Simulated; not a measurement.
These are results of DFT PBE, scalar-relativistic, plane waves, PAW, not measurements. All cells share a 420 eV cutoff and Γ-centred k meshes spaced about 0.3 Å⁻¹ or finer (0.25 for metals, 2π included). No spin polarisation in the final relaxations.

All energies are static (0 K, no zero-point motion). All come from trial cells, and lower structures may exist.

**Question.** These unrelaxed guesses for Be3Se2O are each relaxed within their symmetry. Order them by the energy at which they end, lowest first.
A.

```
Be Se O
1.0
    -1.70000    5.10000    2.40500
     1.70000   -5.10000    2.40500
     1.70000    5.10000   -2.40500
Be Se O
3 2 1
Direct
  0.41670 0.25000 0.16670
  0.08330 0.25000 0.83330
  0.75000 0.25000 0.50000
  0.33330 0.00000 0.33330
  0.66670 0.00000 0.66670
  0.00000 0.00000 0.00000
```

B.

```
Be Se O
1.0
    -1.82341    1.82341    7.71908
     1.82341   -1.82341    7.71908
     1.82341    1.82341   -7.71908
Be Se O
3 2 1
Direct
  0.25000 0.75000 0.50000
  0.57547 0.07547 0.50000
  0.92453 0.42453 0.50000
  0.33676 0.33676 0.00000
  0.66324 0.66324 0.00000
  0.00000 0.00000 0.00000
```

C.

```
Be Se O
1.0
     5.27000   -3.03000    0.00000
     5.27000    3.03000    0.00000
     0.00000    0.00000    5.23000
Be Se O
6 4 2
Cartesian
  6.7941 -1.1653 4.7671
  3.7459 -1.1653 4.7671
  5.2700 2.3422 4.4727
  6.7941 1.1653 2.1521
  3.7459 1.1653 2.1521
  5.2700 -2.3422 1.8577
  7.1040 -0.9393 2.6150
  7.1040 0.9393 0.0000
  3.4360 0.9393 0.0000
  3.4360 -0.9393 2.6150
  5.2700 -1.9998 5.1829
  5.2700 1.9998 2.5679
```

**Answer.** C (ends in Cmc2_1, 0 meV/atom), A (ends in Imm2, 42 meV/atom), B (ends in I-4m2, 131 meV/atom).

With atoms moved at random, Cmc2_1 came back. Without a clear test, and held by symmetry: Imm2 and I-4m2.

Some structure types and database cells were kept out of the candidates from the start, so a known form may be missing.

Run times: 6 of the runs behind this (PBE cell relaxation; inputs of 6 to 12 atoms) took 26 s to 3.1 min of wall time each (median 86 s), on one thread of Arm Neoverse V2. Launch command: `dft run input.yaml --threads 1 --pin off --max-ram 2560MiB --backend cpu --events-out ev --progress --plain --runs-dir out`. The hosts were shared with other jobs. The program was a development build.
